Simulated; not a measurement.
# CoCl2 (element-swapped structure): how the settings move a single-point run

Question: which choices in the input matter for CoCl2 (element-swapped structure)?

Method: reference: DFT PBEsol+U, plane waves, PAW, scalar-relativistic, collinear spin.

### Step 1. The structure to begin with

It takes space group P4_2/mnm (No. 136, tetragonal). Conventional cell: a = 5.855 Å, b = 5.855 Å, c = 3.849 Å, α = 90.00°, β = 90.00°, γ = 90.00°. Co (site symmetry mmm) has 6 Cl at 2.52 Å as nearest neighbours. Cl (site symmetry m2m) has 3 Co at 2.52 Å as nearest neighbours.

Structure file:

```xyz
6
Lattice="5.8546 0.0000 0.0000 0.0000 5.8546 0.0000 0.0000 0.0000 3.8485" Properties=species:S:1:pos:R:3 pbc="T T T"
Co    0.0000    0.0000    0.0000
Co    2.9273    2.9273    1.9243
Cl    1.7798    1.7798    0.0000
Cl    4.0748    4.0748    0.0000
Cl    4.7071    1.1475    1.9243
Cl    1.1475    4.7071    1.9243
```

### Step 2. The reference run

File input.yaml:

```yaml
crystal:
  lattice:
    - [5.85455868, 0.0, 0.0]
    - [0.0, 5.85455868, 0.0]
    - [0.0, 0.0, 3.84850396]
  atoms:
    - { symbol: Co, position: [0.0, 0.0, 0.0], spin: 2.5 }
    - { symbol: Co, position: [0.5, 0.5, 0.5], spin: -2.5 }
    - { symbol: Cl, position: [0.304, 0.304, 0.0] }
    - { symbol: Cl, position: [0.696, 0.696, 0.0] }
    - { symbol: Cl, position: [0.804, 0.196, 0.5] }
    - { symbol: Cl, position: [0.196, 0.804, 0.5] }
kpoints:
  mp_grid: { grid: [3, 3, 5], shift: [0, 0, 0] }
magnetization:
  spin_polarized: true
scf:
  occupations: { method: fermi_dirac }
hamiltonian:
  pseudopotentials: { kind: paw }
  xc: pbesol
  hubbard:
    projectors: all-electron-ortho-atomic
    sites: [{ species: Co, l: d, u_eff: 1.6 }]
basis:
  ecutwfc: 420
output:
  forces: true
  stress: true
  eigenvalues: true
```

The run is started by

```sh
dft run input.yaml --threads 1 --pin off --max-ram 2560MiB --backend cpu --events-out ev --progress --plain --runs-dir out
```

Log (excerpt; [...] marks lines left out):

```text
Warning: RAYON_NUM_THREADS=1 ignored (pool sized by the plan → 1); use --threads N
Co: projections on atomic orbitals take those of the free atom [Ne] 3s2 3p6 3d7 4s2, of charge +0.00 (hamiltonian.pseudopotentials.projection_atoms); the dataset's partial waves leave at most 1.4e-6 of an orbital's norm unspanned inside its sphere
Cl: projections on atomic orbitals take those of the free atom [Ne] 3s2 3p5, of charge +0.00 (hamiltonian.pseudopotentials.projection_atoms); the dataset's partial waves leave at most 2.1e-7 of an orbital's norm unspanned inside its sphere
[...]
Pseudopotentials: kind: paw
Pseudopotential: Co, paw, valence charge 17, recommended cutoff 420 eV (normal), Co.paw
Pseudopotential: Cl, paw, valence charge 7, recommended cutoff 420 eV (normal), Cl.paw
Functional definition: PBEsol
[...]
Crystal: 6 atoms, lattice volume = 131.911 Å³
Basis set: ecut = 420 eV, 2601 PW (Γ), exchange–correlation on 80×80×54 points (8 copies of the dense FFT grid, shifted against one another)
Bands: 41, of which v1, the nominal top of the filled ones, is band 31 counted from 1 (30 counted from 0)
Symmetry: 8 space group operations
Space group: Cmmm (ITA 65), of the structure as read, at distance tolerance 5.1e-5 Å
Magnetic group: BNS 136.498 (UNI 1158), of the structure as read, at distance tolerance 5.1e-5 Å
k-points: 12 of 45
[...]
Starting moments: Σ|m| = 5 μB on 2 of 6 sites
[...]
SCF converged after 21 iterations
an eigenvalue changed by more than its tolerance at an iteration that met the thresholds in force, so the SCF went on 2 times, its first undamped step at iteration 19: the last check found none over its tolerance
Magnetization: -0.0000 μB (31.0000 up, 31.0000 down)
Absolute magnetization: 5.5383 μB (∫|ρ↑−ρ↓|, with the PAW one-centre terms)
Spin contamination: 2.9202 ħ² per cell (⟨S²⟩ above its minimum at these occupations)
Per-site moments (μB) at R_I (Å): [(2.550137370693091, 1.0382613743854268), (-2.550142342757825, 1.0382613743854268), (-0.03182602300085106, 1.0382613743854268), (-0.03182602300085124, 1.038261374385427), (0.03182822303678506, 1.0382613743854268), (0.031828223036785, 1.0382613743854268)]
Free energy (F): -14430.806496 eV
[...]
E sigma→0 (E₀):  -14430.805955 eV
Entropy (-TS):   -0.001082 eV (-0.180 meV/atom)
Fermi energy:    4.642243 eV
[...]
--- Forces (eV/Å), atoms counted from 1 ---
  atom   1  Co     0.00000000     0.00000000     0.00000000
  atom   2  Co     0.00000000    -0.00000000    -0.00000000
  atom   3  Cl     0.14506867     0.14506867     0.00000000
  atom   4  Cl    -0.14506867    -0.14506867    -0.00000000
  atom   5  Cl     0.14507020    -0.14507020     0.00000000
  atom   6  Cl    -0.14507020     0.14507020    -0.00000000
[...]
--- Stress (GPa, compression-positive) ---
       -6.159381       0.000005       0.000000
        0.000005      -6.159381       0.000000
        0.000000       0.000000      -8.427248
  P = ⅓ Tr σ = -6.9153 GPa (-69.153 kbar)
--- Band table (eV; the first three rows and the last of 24) ---
[...]
Occupation matrices written to <dir>
```

It took 29 s on 1 thread of Intel Xeon 6975P-C (Granite Rapids), shared host; peak memory 0.73 GiB.

### Step 3. Variant: ecutwfc 40.4 Ry

Edit input.yaml of step 2 so:

```diff
@@ -25,3 +25,3 @@
 basis:
-  ecutwfc: 420
+  ecutwfc: "40.4 Ry"
 output:
```

The run is started by

```sh
dft run input.yaml --threads 1 --pin off --max-ram 2560MiB --backend cpu --events-out ev --progress --plain --runs-dir out
```

Log:

```text
Warning: RAYON_NUM_THREADS=1 ignored (pool sized by the plan → 1); use --threads N
Co: projections on atomic orbitals take those of the free atom [Ne] 3s2 3p6 3d7 4s2, of charge +0.00 (hamiltonian.pseudopotentials.projection_atoms); the dataset's partial waves leave at most 1.4e-6 of an orbital's norm unspanned inside its sphere
Cl: projections on atomic orbitals take those of the free atom [Ne] 3s2 3p5, of charge +0.00 (hamiltonian.pseudopotentials.projection_atoms); the dataset's partial waves leave at most 2.1e-7 of an orbital's norm unspanned inside its sphere
Engine: dft, x86_64-unknown-linux-gnu
[... 4 set-up lines as earlier in the session ...]
  exchange = pbesol_x
  correlation = pbesol_c
Crystal: 6 atoms, lattice volume = 131.911 Å³
Basis set: ecut = 549.6700021689576 eV, 3895 PW (Γ), exchange–correlation on 90×90×60 points (8 copies of the dense FFT grid, shifted against one another)
Bands: 41, of which v1, the nominal top of the filled ones, is band 31 counted from 1 (30 counted from 0)
[... 2 set-up lines as earlier in the session ...]
Magnetic group: BNS 136.498 (UNI 1158), of the structure as read, at distance tolerance 5.1e-5 Å
k-points: 12 of 45
Non-local potential: Co, projectors of the file, l = 0: 3, l = 1: 2, l = 2: 3, l = 3: 1
Non-local potential: Cl, projectors of the file, l = 0: 2, l = 1: 2, l = 2: 2
PAW form: soft (Blöchl's): semilocal exchange-correlation on the pseudo side does not see the compensation charge
PAW frozen core: Co, regenerated for the run's functional, and the local potential with it (the file was generated under x = pbe(κ = 0.804, μ = 0.2195149727645171), c = pbe(β = 0.06672455060314922))
PAW frozen core: Cl, regenerated for the run's functional, and the local potential with it (the file was generated under x = pbe(κ = 0.804, μ = 0.2195149727645171), c = pbe(β = 0.06672455060314922))
PAW one-centre angular grid: Co, 590 points (default); XC on 64 Gauss nodes
PAW one-centre angular grid: Cl, 110 points (default); XC on 64 Gauss nodes
Initial density: superposition of atomic densities (chi_scale 0.1, normalization cell, long waves kept (reshape's long-wave potential 0.01 eV rms))
Starting moments: Σ|m| = 5 μB on 2 of 6 sites
Starting magnetic order: altermagnet, d-wave, planar spin-momentum locking; spin-degenerate planes through Γ normal to [0 1 0], [1 0 0] of the run's lattice
Initial wavefunctions: pseudopotential atomic-orbital guess
Functional: x = pbesol(κ = 0.804, μ = 0.12345679012345678), c = pbesol(β = 0.046)
SCF iter   1: F=—  HF=-14453.676645 eV  |F-HF|=—  |Δ(HF+E_count)|=         —  Δρ=2.48e-1 (↑2.48e-1 ↓2.48e-1)  dr2=2.23e2  dr2_m=1.98e1  M=0.000 μB ∫|m|=0.541 μB  β_m=0.30  ethr=3.10e-3  ⟨swp⟩=6.2  Hψ=4100  notcnv=0  defer=13
preconditioner: auto → Kerker (q_TF=auto, 2.406 Å⁻¹)  [metal: Δε(μ)=0.027 eV  Ē_g=10.999 eV  σ=0.100 eV  W_gap=0.07  n_scr=38 (ndim 8)  ℏωp=21.9 eV  f_vac=0.055  D(μ)=10.64/eV (n_scr^D=128)]
spin=Collinear: Kerker preconditioning applied to the charge; magnetization (m = ρ↑ − ρ↓) channel mixes plain (no charge-response kernel on spin).
SCF iter   2: F=—  HF=-14432.775572 eV  |F-HF|=—  |Δ(HF+E_count)|=    2.09e1  Δρ=9.73e-2 (↑9.73e-2 ↓9.72e-2)  dr2=1.43e1  dr2_m=2.93e0  M=-0.001 μB ∫|m|=5.209 μB  β_m=1.00  ethr=3.10e-3  ⟨swp⟩=4.0  Hψ=2665  notcnv=0  defer=56
SCF iter   3: F=—  HF=-14428.888145 eV  |F-HF|=—  |Δ(HF+E_count)|=    3.89e0  Δρ=3.26e-2 (↑3.24e-2 ↓3.26e-2)  dr2=1.47e0  dr2_m=4.05e-2  M=0.003 μB ∫|m|=5.173 μB  β_m=1.00  ethr=3.10e-3  ⟨swp⟩=3.1  Hψ=2211  notcnv=0  defer=52
SCF iter   4: F=—  HF=-14429.412417 eV  |F-HF|=—  |Δ(HF+E_count)|=   5.24e-1  Δρ=1.72e-2 (↑1.49e-2 ↓1.72e-2)  dr2=1.23e0  dr2_m=7.22e-2  M=-0.033 μB ∫|m|=4.859 μB  β_m=0.30  ethr=2.37e-3  ⟨swp⟩=2.6  Hψ=2124  notcnv=0  defer=56
Mixer restart at iter 4: flushing history
spin-set hold released at iteration 4 (site moments contracting): the magnetisation degrees of freedom join the quasi-Newton model from the next iteration; the mixer history was flushed
SCF iter   5: F=—  HF=-14429.641325 eV  |F-HF|=—  |Δ(HF+E_count)|=   2.29e-1  Δρ=2.24e-2 (↑1.27e-2 ↓2.24e-2)  dr2=5.28e-1  dr2_m=1.37e-1  M=0.151 μB ∫|m|=5.317 μB  β_m=0.35  ethr=1.99e-3  ⟨swp⟩=2.6  Hψ=1401  notcnv=0  defer=56
SCF iter   6: F=—  HF=-14430.045434 eV  |F-HF|=—  |Δ(HF+E_count)|=   4.04e-1  Δρ=3.41e-2 (↑3.41e-2 ↓1.71e-2)  dr2=1.80e0  dr2_m=3.93e-1  M=-0.517 μB ∫|m|=5.356 μB  β_m=0.42  ethr=8.52e-4  ⟨swp⟩=2.0  Hψ=1584  notcnv=0  defer=56
SCF iter   7: F=—  HF=-14430.425626 eV  |F-HF|=—  |Δ(HF+E_count)|=   3.80e-1  Δρ=5.09e-2 (↑3.59e-2 ↓5.09e-2)  dr2=5.73e0  dr2_m=9.81e-1  M=0.900 μB ∫|m|=5.409 μB  β_m=0.05  ethr=8.52e-4  ⟨swp⟩=2.6  Hψ=1757  notcnv=0  defer=56  recentre
SCF iter   8: F=—  HF=-14430.077831 eV  |F-HF|=—  |Δ(HF+E_count)|=   3.48e-1  Δρ=1.51e-2 (↑1.22e-2 ↓1.51e-2)  dr2=1.72e-1  dr2_m=1.10e-1  M=0.074 μB ∫|m|=5.322 μB  β_m=0.12  ethr=8.52e-4  ⟨swp⟩=2.1  Hψ=1523  notcnv=0  defer=56
SCF iter   9: F=—  HF=-14430.474107 eV  |F-HF|=—  |Δ(HF+E_count)|=   3.96e-1  Δρ=1.58e-2 (↑1.18e-2 ↓1.58e-2)  dr2=1.77e-1  dr2_m=1.26e-1  M=0.065 μB ∫|m|=5.456 μB  β_m=0.34  ethr=2.78e-4  ⟨swp⟩=2.0  Hψ=1789  notcnv=0  defer=56
SCF iter  10: F=—  HF=-14430.541507 eV  |F-HF|=—  |Δ(HF+E_count)|=   6.74e-2  Δρ=1.69e-2 (↑1.22e-2 ↓1.69e-2)  dr2=2.40e-1  dr2_m=1.38e-1  M=0.041 μB ∫|m|=5.516 μB  β_m=0.67  ethr=2.78e-4  ⟨swp⟩=2.0  Hψ=1241  notcnv=0  defer=56
SCF iter  11: F=—  HF=-14430.553341 eV  |F-HF|=—  |Δ(HF+E_count)|=   1.18e-2  Δρ=1.76e-2 (↑1.23e-2 ↓1.76e-2)  dr2=2.31e-1  dr2_m=1.49e-1  M=0.048 μB ∫|m|=5.502 μB  β_m=0.83  ethr=2.78e-4  ⟨swp⟩=2.0  Hψ=1068  notcnv=0  defer=56
SCF iter  12: F=—  HF=-14430.544903 eV  |F-HF|=—  |Δ(HF+E_count)|=   8.44e-3  Δρ=1.93e-2 (↑1.34e-2 ↓1.93e-2)  dr2=3.01e-1  dr2_m=1.74e-1  M=0.068 μB ∫|m|=5.496 μB  β_m=0.30  ethr=2.78e-4  ⟨swp⟩=1.0  Hψ=939  notcnv=0  defer=56
SCF iter  13: F=—  HF=-14430.628433 eV  |F-HF|=—  |Δ(HF+E_count)|=   8.35e-2  Δρ=1.47e-2 (↑1.15e-2 ↓1.47e-2)  dr2=1.71e-1  dr2_m=1.12e-1  M=0.031 μB ∫|m|=5.495 μB  β_m=0.72  ethr=2.78e-4  ⟨swp⟩=2.0  Hψ=1097  notcnv=0  defer=56
SCF iter  14: F=—  HF=-14430.728055 eV  |F-HF|=—  |Δ(HF+E_count)|=   9.96e-2  Δρ=1.05e-2 (↑8.11e-3 ↓1.05e-2)  dr2=9.98e-2  dr2_m=5.50e-2  M=0.007 μB ∫|m|=5.513 μB  β_m=0.58  ethr=2.76e-4  ⟨swp⟩=2.0  Hψ=1202  notcnv=0  defer=56
SCF iter  15: F=—  HF=-14430.804344 eV  |F-HF|=—  |Δ(HF+E_count)|=   7.63e-2  Δρ=4.52e-3 (↑3.33e-3 ↓4.52e-3)  dr2=3.54e-2  dr2_m=8.32e-3  M=0.001 μB ∫|m|=5.528 μB  β_m=0.93  ethr=1.61e-4  ⟨swp⟩=2.0  Hψ=1217  notcnv=0  defer=56
SCF iter  16: F=—  HF=-14430.815187 eV  |F-HF|=—  |Δ(HF+E_count)|=   1.08e-2  Δρ=2.36e-3 (↑1.66e-3 ↓2.36e-3)  dr2=9.31e-3  dr2_m=3.06e-3  M=0.000 μB ∫|m|=5.541 μB  β_m=0.97  ethr=5.70e-5  ⟨swp⟩=2.0  Hψ=1469  notcnv=0  defer=56
SCF iter  17: F=—  HF=-14430.815371 eV  |F-HF|=—  |Δ(HF+E_count)|=   1.84e-4  Δρ=8.93e-4 (↑8.87e-4 ↓8.93e-4)  dr2=2.03e-3  dr2_m=5.14e-4  M=0.000 μB ∫|m|=5.543 μB  β_m=0.98  ethr=1.50e-5  ⟨swp⟩=1.5  Hψ=1238  notcnv=0  defer=56
SCF iter  18: F=—  HF=-14430.816013 eV  |F-HF|=—  |Δ(HF+E_count)|=   6.42e-4  Δρ=1.11e-3 (↑1.11e-3 ↓9.23e-4)  dr2=2.93e-3  dr2_m=1.81e-4  M=0.000 μB ∫|m|=5.532 μB  β_m=0.87  ethr=3.27e-6  ⟨swp⟩=2.0  Hψ=1719  notcnv=0  defer=56
SCF iter  19: F=—  HF=-14430.815547 eV  |F-HF|=—  |Δ(HF+E_count)|=   4.66e-4  Δρ=1.98e-4 (↑1.60e-4 ↓1.98e-4)  dr2=5.43e-5  dr2_m=1.70e-5  M=-0.000 μB ∫|m|=5.538 μB  β_m=0.93  ethr=3.27e-6  ⟨swp⟩=2.0  Hψ=1413  notcnv=0  defer=56
SCF iter  20: F=—  HF=-14430.815578 eV  |F-HF|=—  |Δ(HF+E_count)|=   3.08e-5  Δρ=9.59e-5 (↑7.29e-5 ↓9.59e-5)  dr2=2.59e-5  dr2_m=9.13e-7  M=0.000 μB ∫|m|=5.538 μB  β_m=0.89  ethr=8.76e-8  ⟨swp⟩=2.0  Hψ=1662  notcnv=0  defer=56
SCF iter  21: F=—  HF=-14430.815577 eV  |F-HF|=—  |Δ(HF+E_count)|=   1.23e-6  Δρ=5.70e-5 (↑5.51e-5 ↓5.70e-5)  dr2=9.85e-6  dr2_m=3.46e-7  M=-0.000 μB ∫|m|=5.539 μB  β_m=0.82  ethr=4.18e-8  ⟨swp⟩=2.0  Hψ=1671  notcnv=0  defer=56
SCF iter  22: F=—  HF=-14430.815575 eV  |F-HF|=—  |Δ(HF+E_count)|=   1.88e-6  Δρ=1.42e-5 (↑1.42e-5 ↓1.14e-5)  dr2=1.29e-6  dr2_m=3.08e-8  M=-0.000 μB ∫|m|=5.539 μB  β_m=0.91  ethr=1.59e-8  ⟨swp⟩=2.0  Hψ=1347  notcnv=0  defer=56
SCF iter  23: F=—  HF=-14430.815575 eV  |F-HF|=—  |Δ(HF+E_count)|=   9.21e-8  Δρ=6.05e-6 (↑6.05e-6 ↓5.44e-6)  dr2=3.01e-7  dr2_m=9.30e-9  M=0.000 μB ∫|m|=5.539 μB  β_m=0.92  ethr=2.09e-9  ⟨swp⟩=2.8  Hψ=1575  notcnv=0  defer=56
SCF iter  24: F=-14430.815575 eV  HF=-14430.815575 eV  |F-HF|=2.34e-8  |Δ(HF+E_count)|=   5.43e-9  Δρ=3.96e-6 (↑3.96e-6 ↓2.79e-6)  dr2=4.97e-8  dr2_m=2.37e-9  M=-0.000 μB ∫|m|=5.539 μB  ethr=1.61e-10  ⟨swp⟩=10.1  Hψ=4666  notcnv=0
SCF 1 converged in 24 iterations: F = -14430.815575 eV  dr2 = 4.97e-8
Symmetry: 4 space group operations
k-points: 15 of 45
Initial density: read from a saved state, or passed on in memory by an earlier SCF of this step, an earlier step, the calling program or the single point that the run made first
Starting moments: Σ|m| = 5 μB on 2 of 6 sites; this step starts from the density that it was given
Initial wavefunctions: those read from a saved state, or passed on in memory by an earlier step or the calling program
iter 1 solved again at ethr=8.01e-11 eV; its pass at ethr=1.61e-6 eV (dr2=4.96e-8 eV) is discarded
SCF iter   1: F=—  HF=-14430.815575 eV  |F-HF|=—  |Δ(HF+E_count)|=         —  Δρ=3.96e-6 (↑3.96e-6 ↓2.79e-6)  dr2=4.96e-8  dr2_m=2.37e-9  M=-0.000 μB ∫|m|=5.539 μB  ethr=8.01e-11  ⟨swp⟩=1.0  Hψ=5404  notcnv=0
preconditioner: auto → Resta (q_TF=auto, 2.406 Å⁻¹)  ε∞=5.6  [insulator: Δε(μ)=1.378 eV  Ē_g=10.247 eV  σ=0.100 eV  W_gap=1.00  n_scr=38 (ndim 8)  ℏωp=21.9 eV  f_vac=0.083  D(μ)=0.01/eV (n_scr^D=0)  ε∞_Penn≈5.6]
spin=Collinear: Resta preconditioning applied to the charge; magnetization (m = ρ↑ − ρ↓) channel mixes plain (no charge-response kernel on spin).
SCF iter   2: F=—  HF=-14430.815574 eV  |F-HF|=—  |Δ(HF+E_count)|=   1.76e-7  Δρ=6.21e-5 (↑6.21e-5 ↓5.72e-5)  dr2=1.30e-5  dr2_m=7.86e-7  M=0.000 μB ∫|m|=5.538 μB  ethr=1.61e-6  ⟨swp⟩=1.0  Hψ=3868  notcnv=0
SCF iter   3: F=—  HF=-14430.815574 eV  |F-HF|=—  |Δ(HF+E_count)|=   2.41e-7  Δρ=6.44e-6 (↑5.38e-6 ↓6.44e-6)  dr2=8.76e-8  dr2_m=1.74e-8  M=-0.000 μB ∫|m|=5.538 μB  ethr=1.61e-10  ⟨swp⟩=2.0  Hψ=3510  notcnv=0
SCF iter   4: F=-14430.815575 eV  HF=-14430.815575 eV  |F-HF|=1.45e-9  |Δ(HF+E_count)|=   4.17e-7  Δρ=7.85e-7 (↑6.03e-7 ↓7.85e-7)  dr2=1.72e-9  dr2_m=2.27e-11  M=0.000 μB ∫|m|=5.538 μB  ethr=1.61e-10  ⟨swp⟩=1.0  Hψ=2580  notcnv=0
an SCF along what the orbitals of the run's state read of its open shells (or to have them read: on a GPU, or by another smearing), with 4 of the crystal's symmetry operations given up (15 k-points in place of 12), reached no lower state that the run goes on to. This is no proof of a minimum
SCF converged after 24 iterations
Magnetization: -0.0000 μB (31.0000 up, 31.0000 down)
Absolute magnetization: 5.5374 μB (∫|ρ↑−ρ↓|, with the PAW one-centre terms)
Spin contamination: 2.9203 ħ² per cell (⟨S²⟩ above its minimum at these occupations)
Per-site moments (μB) at R_I (Å): [(2.5503732317860024, 1.0382613743854268), (-2.55038128337797, 1.0382613743854268), (-0.031837589765246185, 1.0382613743854268), (-0.03183758976524618, 1.038261374385427), (0.0318395227529292, 1.0382613743854268), (0.031839522752929214, 1.0382613743854268)]
Free energy (F): -14430.815575 eV
Harris-Foulkes:  -14430.815575 eV  (|F-HF|=2.34e-8)
Internal energy: -14430.814499 eV  (E = F + TS)
E sigma→0 (E₀):  -14430.815037 eV
Entropy (-TS):   -0.001076 eV (-0.179 meV/atom)
Fermi energy:    4.641948 eV
--- Per-component energies (eV) ---
  E_band       = -1024.284434
  E_kinetic    = 1518.360182
  E_local      = -9957.290426  (includes V_loc(G=0)·N_el)
  E_nonlocal   = 1050.105297
  E_hartree    = 4111.573103
  E_xc         = -725.313032
  E_vxc        = -875.803488  (∫ρ·V_xc dr)
  E_hubbard    = 0.633923  (on-site DFT+U / exact-exchange correction)
  E_vhub       = -10.537463  (the Hubbard potential's part of the band-sum identity)
  E_paw        = -5539.821675  (= ΣΔE_a)
  E_vpaw       = -972.273843  (= ΣTr[D̂ρ^β])
  E_aug_tail   = 0.000139  (compensation charges beyond the density's cutoff)
  E_ewald      = -4889.752578
  E_core_change = 0.690567  (= ΣΔE_core)
  E_smearing   = -0.001076  (= −TS)
  E_closure    = 0.000000  (closes the sum)
  Σ components = -14430.815575   (vs F -14430.815575, Δ=0.00e0)
--- Forces (eV/Å), atoms counted from 1 ---
  atom   1  Co     0.00000000     0.00000000     0.00000000
  atom   2  Co     0.00000000    -0.00000000    -0.00000000
  atom   3  Cl     0.14494811     0.14494811     0.00000000
  atom   4  Cl    -0.14494811    -0.14494811    -0.00000000
  atom   5  Cl     0.14492659    -0.14492659     0.00000000
  atom   6  Cl    -0.14492659     0.14492659    -0.00000000
  max |Σ_I F_I| component: 2.78e-17 eV/Å
--- Stress (GPa, compression-positive) ---
       -6.161282       0.000051       0.000000
        0.000051      -6.161282       0.000000
        0.000000       0.000000      -8.429610
  P = ⅓ Tr σ = -6.9174 GPa (-69.174 kbar)
--- Band table (eV; the first three rows and the last of 24) ---
  k-point 0 ↑: bands = ["-91.9310", "-88.9049", "-55.6674", "-55.4707", "-54.8549", "-52.5025", "-52.4229", "-52.1678", "-10.6412", "-9.7726", "-9.7294", "-9.6884", "-1.3402", "-0.3281", "-0.1857", "-0.0684", "1.1513", "1.1639", "1.3005", "1.3676", "1.5388", "1.5937", "2.0963", "2.4913", "2.7187", "2.8934", "3.1704", "3.2590", "3.2631", "3.5747", "4.0050", "5.5393", "6.1760", "6.4323", "7.4682", "10.0875", "10.1856", "10.3793", "11.6588", "11.7340", "14.1488"]
  k-point 1 ↑: bands = ["-91.9310", "-88.9049", "-55.6674", "-55.4707", "-54.8551", "-52.5025", "-52.4228", "-52.1680", "-10.4999", "-9.7513", "-9.7105", "-9.6957", "-1.1251", "-0.3036", "-0.1632", "0.0359", "0.7078", "0.8919", "1.4351", "1.4941", "1.5124", "1.6511", "1.9562", "2.0330", "2.1818", "2.5044", "3.1805", "3.3409", "3.3852", "3.4897", "3.7241", "5.4928", "5.9798", "6.2078", "8.4122", "10.6987", "11.0546", "11.3563", "11.5606", "12.9214", "13.7821"]
  k-point 2 ↑: bands = ["-91.9310", "-88.9048", "-55.6674", "-55.4707", "-54.8555", "-52.5024", "-52.4228", "-52.1685", "-10.1642", "-9.8496", "-9.7162", "-9.6402", "-0.6261", "-0.3790", "0.0885", "0.2030", "0.2108", "0.5734", "0.6642", "1.0943", "1.6008", "1.6836", "1.7526", "2.0130", "2.0224", "2.5055", "2.7473", "3.0295", "3.0929", "3.5029", "3.8913", "5.4358", "5.6795", "6.1130", "9.3960", "10.4537", "12.1020", "13.0823", "13.1921", "13.4314", "13.6881"]
  k-point 11 ↓: bands = ["-91.9308", "-88.9050", "-55.6671", "-55.4705", "-54.8552", "-52.5027", "-52.4229", "-52.1687", "-10.0217", "-9.9105", "-9.7487", "-9.6898", "-0.6518", "-0.5128", "-0.0705", "-0.0292", "0.2789", "0.2802", "0.7283", "0.9704", "1.2816", "1.7369", "1.7825", "2.3419", "2.5444", "2.9268", "3.0134", "3.1590", "3.3227", "3.6280", "3.7300", "5.3930", "5.8031", "6.1707", "9.2673", "9.4681", "11.6198", "12.1655", "12.8062", "13.0076", "13.5078"]
Occupation matrices written to <dir>
```

Wall time 51 s (1 thread of Intel Xeon 6975P-C (Granite Rapids), shared host); peak memory 0.89 GiB.

Changing the cutoff moves the energy by -1.5 meV/atom. More plane waves (549.67 against 420 eV) lower the energy, so the reference carries about that much basis error. Cost: 24 SCF cycles against 21, 51 s against 29 s.

[end of part 1 of 2]
